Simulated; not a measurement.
All numbers below come from DFT PBE, scalar-relativistic, plane waves, PAW. Cutoff 420 eV, Γ-centred meshes of about 0.25 Å⁻¹ or finer for metals and 0.3 Å⁻¹ for insulators (2π included), Gaussian smearing. No spin polarisation.

Relaxed forms of Si2C3:

Cell 1.

```cif
data_structure
_symmetry_space_group_name_H-M 'R3m:H'
_symmetry_Int_Tables_number 160
_cell_length_a 3.0106
_cell_length_b 3.0106
_cell_length_c 36.8003
_cell_angle_alpha 90.000
_cell_angle_beta 90.000
_cell_angle_gamma 120.000
_cell_volume 288.87
loop_
_atom_site_label
_atom_site_type_symbol
_atom_site_symmetry_multiplicity
_atom_site_Wyckoff_symbol
_atom_site_fract_x
_atom_site_fract_y
_atom_site_fract_z
_atom_site_occupancy
Si1 Si 3 a 0.33333 0.66667 0.06335 1
Si2 Si 3 a 0.66667 0.33333 0.13239 1
Si3 Si 3 a 0.33333 0.66667 0.27043 1
Si4 Si 3 a 0.00000 0.00000 0.20150 1
C1 C 3 a 0.00000 0.00000 0.00306 1
C2 C 3 a 0.00000 0.00000 0.04494 1
C3 C 3 a 0.33333 0.66667 0.11452 1
C4 C 3 a 0.00000 0.00000 0.25275 1
C5 C 3 a 0.66667 0.33333 0.18361 1
C6 C 3 a 0.33333 0.66667 0.32177 1
```

Cell 2.

```cif
data_structure
_symmetry_space_group_name_H-M 'Pnnm'
_symmetry_Int_Tables_number 58
_cell_length_a 4.6389
_cell_length_b 7.7835
_cell_length_c 3.0562
_cell_angle_alpha 90.000
_cell_angle_beta 90.000
_cell_angle_gamma 90.000
_cell_volume 110.35
loop_
_atom_site_label
_atom_site_type_symbol
_atom_site_symmetry_multiplicity
_atom_site_Wyckoff_symbol
_atom_site_fract_x
_atom_site_fract_y
_atom_site_fract_z
_atom_site_occupancy
Si1 Si 4 g 0.41274 0.14385 0.50000 1
C1 C 2 a 0.50000 0.50000 0.50000 1
C2 C 4 g 0.65750 0.34920 0.50000 1
```

Question: Order them by Kohn–Sham gap, widest first, and say which is lowest in energy.

Answer: Gaps on the mesh: 1.16 eV for cell 1, none for cell 2. Lowest in energy is cell 1; cell 2 lies 435 meV/atom higher. The lowest form also has the widest gap. Counting C atoms around Si (those within 1.25 times the shortest such distance or 1.15 times the sum of covalent radii, 1.27 where that leaves under three): cell 1 (R3m, 9.6 Å³/atom) has Si 4 and C–C pairs (shortest 1.54 Å); cell 2 (Pnnm, 11.0 Å³/atom) has Si 3 and Si–Si pairs (shortest 2.38 Å) and C–C units of three or more atoms (shortest 1.38 Å).

Gaps are read on each cell's k mesh and can be smaller between its points; Kohn–Sham gaps at this level usually fall short of measured ones, and a small gap can close altogether. Even the lowest cell shown lies +0.15 eV/atom against the elements' standard structures at this level. Trial moments fell under 0.15 μB along the way in Pnnm; another start might hold them. With atoms moved at random, cell 1 came back. Cell 2 had no clear such test and can be a saddle point. Some structure types and database cells were kept out of the candidates from the start, so a known form may be missing.

The two cells differ mainly in how carbon uses its valences. Cell 1 is a tetrahedral SiC-like stack with extra carbon inserted as a C–C double layer. Every atom can keep four neighbours, so bonding and antibonding states stay separated. The C–C contacts along the layers, however, are stretched well beyond the 1.54 Å bond across them, because the Si–C framework sets the in-plane spacing. This misfit probably accounts for much of the positive formation energy, and the weakened C–C σ bonds may also narrow the gap.

In cell 2 carbon forms linear C₃ units whose end atoms are already saturated by three Si neighbours and the central carbon. The two-coordinate central atom is left with two electrons in two p orbitals of similar energy, which suggests partly filled bands and explains both the missing gap and the high energy.

Since SiC forms exothermically from the elements, cell 1 should also be unstable towards SiC and carbon, so its lower energy marks only the better of two unfavourable arrangements.

Wall time of the runs with 10 atoms in the input, where recorded: PBE single point (2 runs), 23 s each; PBE cell relaxation (2 runs), 2 to 4.7 min each. They ran on one thread of Arm Neoverse V2. Launch command: `dft run input.yaml --threads 1 --pin off --max-ram 2560MiB --backend cpu --events-out ev --progress --plain --runs-dir out`. This isn't a like-for-like benchmark. The hosts were shared with other jobs. The program was a development build.
